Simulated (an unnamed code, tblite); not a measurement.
## A script for LaAs (GFN1-xTB)

These are simulated results from tblite 0.8.0, not measurements. The cell was built from a prototype and was relaxed with r2SCAN in plane waves (unnamed code). Not every such cell is a known phase. All runs are without spin polarisation.

Space group F-43m (No. 216), cubic; conventional cell a = 6.800 Å, 39.31 Å³ an atom. La has 4 As at 2.94 Å; As has 4 La at 2.94 Å.

tblite solves periodic systems at the zone centre alone, so the script builds a cluster of 2×2×2 conventional cells (64 atoms), which folds in a coarse mesh of k points.

The script, run.py:

```python
import json
from ase import Atoms
from ase.build import make_supercell
from ase.units import Bohr, GPa, Hartree
from tblite.interface import Calculator

atoms = Atoms(['La', 'As'],
              cell=[[0.0, 3.40013156, 3.40013156], [3.40013156, 0.0, 3.40013156], [3.40013156, 3.40013156, 0.0]],
              scaled_positions=[[0.0, 0.0, 0.0], [0.25, 0.25, 0.25]],
              pbc=True)
cluster = make_supercell(atoms, [[-2, 2, 2], [-2, -2, 2], [2, -2, 2]])
calc = Calculator('GFN1-xTB', cluster.numbers, cluster.positions / Bohr, lattice=cluster.cell[:] / Bohr, periodic=cluster.pbc)
calc.set('temperature', 0.02 / Hartree)
calc.set('max-iter', 150)
res = calc.singlepoint()
levels = res.get('orbital-energies') * Hartree
nv = round(res.get('orbital-occupations').sum() / 2)
cells = len(cluster) // len(atoms)
out = {'energy_per_cell': res.get('energy') * Hartree / cells, 'homo': levels[nv - 1], 'lumo': levels[nv],
       'stress': (-res.get('virial') * Hartree / cluster.get_volume() / GPa).tolist(), 'charges': res.get('charges')[:len(atoms)].tolist(), 'electrons': 2 * nv / cells}
json.dump(out, open('results.json', 'w'))
for key, value in out.items():
    print(key, value)
```

Command: `python run.py`.

Output:

```
------------------------------------------------------------
  cycle        total energy    energy error   density error
------------------------------------------------------------
      1     -73.47076223442  -7.3021112E+01   1.2243629E+00
      2      135.9045340536   2.0937530E+02   2.7229835E+00
      3     -96.40968139957  -2.3231422E+02   7.4963912E-01
      4     -87.94144439572   8.4682370E+00   6.8162662E-01
      5     -98.64274830549  -1.0701304E+01   4.0508863E-01
      6     -100.0935399652  -1.4507917E+00   2.9194958E-01
      7     -101.6025960573  -1.5090561E+00   1.8857086E-01
      8     -101.7619258244  -1.5932977E-01   1.6599990E-01
      9     -101.5146136094   2.4731221E-01   1.7679950E-01
     10     -100.7904008228   7.2421279E-01   2.5651438E-01
     11     -99.81116352501   9.7923730E-01   2.7749649E-01
     12     -98.96333094228   8.4783258E-01   3.3724932E-01
     13     -96.10958045884   2.8537505E+00   4.3214169E-01
     14     -95.79508113079   3.1449933E-01   4.3562874E-01
     15     -95.81009846948  -1.5017339E-02   4.3511952E-01
     16     -95.73268157637   7.7416893E-02   4.3739059E-01
     17     -95.72663811429   6.0434621E-03   4.3798716E-01
     18     -95.71793720545   8.7009088E-03   4.3838249E-01
     19     -94.76216874026   9.5576847E-01   4.8672976E-01
     20     -93.90985853740   8.5231020E-01   5.1402900E-01
     21     -92.74174491217   1.1681136E+00   5.4568078E-01
     22     -92.92061176473  -1.7886685E-01   5.4260799E-01
     23     -92.55032975809   3.7028201E-01   5.5839246E-01
     24     -90.85497519577   1.6953546E+00   6.0269281E-01
     25     -90.21221987283   6.4275532E-01   6.3685625E-01
     26     -89.91245334858   2.9976652E-01   6.6557863E-01
     27     -89.82064682978   9.1806519E-02   6.6935958E-01
     28     -89.84736314278  -2.6716313E-02   6.6924224E-01
     29     -89.93228306627  -8.4919923E-02   6.7066049E-01
     30     -90.03354676016  -1.0126369E-01   6.7416523E-01
     31     -90.22803104564  -1.9448429E-01   6.8291449E-01
     32     -90.22117000117   6.8610445E-03   6.8546078E-01
     33     -90.20816427876   1.3005722E-02   6.8542989E-01
     34     -90.23213861457  -2.3974336E-02   6.8481976E-01
     35     -90.21528609333   1.6852521E-02   6.8520278E-01
     36     -90.05784899188   1.5743710E-01   6.8861418E-01
     37     -89.87280764485   1.8504135E-01   6.9393206E-01
     38     -89.86637875805   6.4288868E-03   6.9565557E-01
     39     -89.84926014656   1.7118611E-02   6.9263949E-01
     40     -89.93011179725  -8.0851651E-02   6.8852114E-01
     41     -90.74201275525  -8.1190096E-01   7.0297703E-01
     42     -91.71498710236  -9.7297435E-01   7.2570930E-01
     43     -91.90231532731  -1.8732822E-01   7.3081502E-01
     44     -90.83523436323   1.0670810E+00   7.1522452E-01
     45     -90.01451473588   8.2071963E-01   6.8610501E-01
     46     -90.22164134112  -2.0712661E-01   6.6953561E-01
     47     -90.89733186245  -6.7569052E-01   6.5245555E-01
     48     -92.02855933541  -1.1312275E+00   6.3633787E-01
     49     -93.69278929163  -1.6642300E+00   6.3228325E-01
     50     -95.41080379955  -1.7180145E+00   6.4410144E-01
     51     -95.77406354605  -3.6325975E-01   6.4835626E-01
     52     -95.66302985264   1.1103369E-01   6.4336051E-01
     53     -94.78569675431   8.7733310E-01   5.9832871E-01
     54     -94.42028190088   3.6541485E-01   5.5321587E-01
     55     -94.48514675578  -6.4864855E-02   5.3986109E-01
     56     -94.50813601609  -2.2989260E-02   5.3433810E-01
     57     -94.83112337417  -3.2298736E-01   5.2338792E-01
     58     -95.59933826568  -7.6821489E-01   4.7316359E-01
     59     -96.13982863221  -5.4049037E-01   4.4554364E-01
     60     -96.36125436970  -2.2142574E-01   4.3446523E-01
     61     -97.73280502044  -1.3715507E+00   3.7836947E-01
     62     -98.76126724424  -1.0284622E+00   3.2870399E-01
     63     -99.42634066683  -6.6507342E-01   2.9522712E-01
     64     -101.0104646672  -1.5841240E+00   1.9195008E-01
     65     -101.2597281318  -2.4926346E-01   1.6914624E-01
     66     -101.4640897496  -2.0436162E-01   1.4326993E-01
     67     -101.5935785258  -1.2948878E-01   1.2911343E-01
     68     -101.6292727909  -3.5694265E-02   1.2439555E-01
     69     -101.8219423031  -1.9266951E-01   9.7635120E-02
     70     -101.8552856795  -3.3343376E-02   9.2193065E-02
     71     -101.8631801041  -7.8944246E-03   8.9848075E-02
     72     -101.9307321265  -6.7552022E-02   7.5390435E-02
     73     -101.9554574513  -2.4725325E-02   6.9730539E-02
     74     -101.9816456094  -2.6188158E-02   6.2053187E-02
     75     -102.0761825281  -9.4536919E-02   2.5987322E-02
     76     -102.0874228641  -1.1240336E-02   1.6811627E-02
     77     -102.0731482773   1.4274587E-02   2.6093585E-02
     78     -102.0698056285   3.3426488E-03   2.7924116E-02
     79     -102.0904718638  -2.0666235E-02   9.8978049E-03
     80     -102.0808673214   9.6045424E-03   1.9749254E-02
     81     -102.0909995046  -1.0132183E-02   8.0530765E-03
     82     -102.0860895075   4.9099972E-03   1.4793441E-02
     83     -102.0924699375  -6.3804300E-03   3.9872020E-03
     84     -102.0915028359   9.6710154E-04   6.8150371E-03
     85     -102.0922835991  -7.8076318E-04   4.4662883E-03
     86     -102.0922128578   7.0741338E-05   4.6939526E-03
     87     -102.0928160185  -6.0316070E-04   1.6953912E-03
     88     -102.0928264359  -1.0417466E-05   1.5505157E-03
     89     -102.0927928802   3.3555716E-05   1.8046328E-03
     90     -102.0928034064  -1.0526192E-05   1.6974456E-03
     91     -102.0928347211  -3.1314718E-05   1.3106773E-03
     92     -102.0928383456  -3.6244797E-06   1.2067572E-03
     93     -102.0928403708  -2.0252432E-06   1.1465653E-03
     94     -102.0928463563  -5.9854253E-06   9.7264493E-04
     95     -102.0928486546  -2.2983183E-06   8.9937164E-04
     96     -102.0928557993  -7.1447256E-06   6.5984270E-04
     97     -102.0928574642  -1.6649245E-06   5.8001560E-04
     98     -102.0928599924  -2.5281899E-06   4.3231812E-04
     99     -102.0928621065  -2.1140953E-06   2.4367965E-04
    100     -102.0928630978  -9.9125039E-07   7.7578713E-05
    101     -102.0928631299  -3.2076940E-08   5.5028463E-05
    102     -102.0928631790  -4.9142969E-08   2.7178054E-05
    103     -102.0928631873  -8.3379632E-09   1.8409847E-05
------------------------------------------------------------

energy_per_cell -86.81525970385587
homo -7.2199564926842115
lumo -7.2199563355284315
stress [[-2.849482666438643, -1.7493894282708686e-07, 1.7453585516090627e-07], [-1.749389427894977e-07, -2.84948267016421, 1.75833360434928e-07], [1.7453585515071585e-07, 1.7583336043297515e-07, -2.849482676492412]]
charges [0.16338812315679818, -0.1633084944246928]
electrons 8.0
```

The cycle table is in hartree for the whole cluster, and the lines after it are in eV (the energy for one cell). The printed stress is in GPa and positive in compression, and the pressure is its mean diagonal.

GFN1-xTB gives no gap at the points read. On the same cell, plane-wave PBE (unnamed code, 6×6×6 k points and the special points) gives a gap of 1.44 eV and r2SCAN a gap of 1.68 eV; on shared hosts these took about 3.6 and 7.8 core-seconds on the 2-atom cell. Spin-orbit coupling, left out in all these runs, can cut or reorder the gap by tenths of an eV, up to about 1 eV with Pb or Bi. This method closes a gap that PBE finds, a failure in kind.

The same script was run on cells scaled at fixed shape and fractional coordinates:

| volume (Å³/atom) | energy (meV/atom) | pressure (GPa, positive in compression) | gap (eV) |
| --- | --- | --- | --- |
| 34.59 | -85.1 | -3.05 | 0.00 |
| 36.95 | -41.9 | -2.86 | 0.00 |
| 39.31 | 0.0 | -2.85 | 0.00 |
| 41.67 | 42.7 | -2.97 | 0.00 |
| 44.03 | 87.9 | -3.17 | 0.00 |

The minimum lies beyond the smallest of these volumes.

xTB was fitted mostly to molecules, and a small cluster samples few k points, so gaps, pressures and kinks along a curve can be far from a solid's.

Spin-orbit coupling is left out.
